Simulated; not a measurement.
BiSb: computed DOS

```
Sb Bi
1.0
     5.35984    0.00000    0.00000
    -2.67992    4.64176    0.00000
     0.00000    0.00000    6.87259
Sb Bi
2 2
Direct
  0.33333 0.66667 0.97053
  0.66667 0.33333 0.47053
  0.33333 0.66667 0.40547
  0.66667 0.33333 0.90547
```

The structure comes from a relaxation in the same program, started in the wurtzite type, and has space group P6_3mc. Whether it is a known phase or the ground state wasn't checked.

No spin–orbit coupling, which matters for the heavy atoms here.

Level of theory: DFT, PBE, all-electron LAPW, scalar-relativistic.

Numerical set-up: a Γ-centred 9×9×5 k mesh, Fermi–Dirac smearing of 0.08 eV, basis error target 1 meV/atom, no spin polarisation.

States per eV and cell, averaged over 0.6 eV, from -4.6 to 3.6 eV, with energies (bin centres) from the Fermi level; empty bins are left out. 

| E (eV) | total |
| --- | --- |
| -4.4 | 1.02 |
| -3.8 | 3.45 |
| -3.2 | 2.90 |
| -2.6 | 4.05 |
| -2.0 | 3.76 |
| -1.4 | 2.75 |
| -0.8 | 1.63 |
| -0.2 | 0.47 |
| 0.4 | 2.81 |
| 1.0 | 3.44 |
| 1.6 | 4.07 |
| 2.2 | 3.53 |
| 2.8 | 2.32 |
| 3.4 | 1.70 |

Timing: the run behind this (4 atoms in its input) needed 4.7 min of wall time on one thread (processor not recorded). The program was a development build.
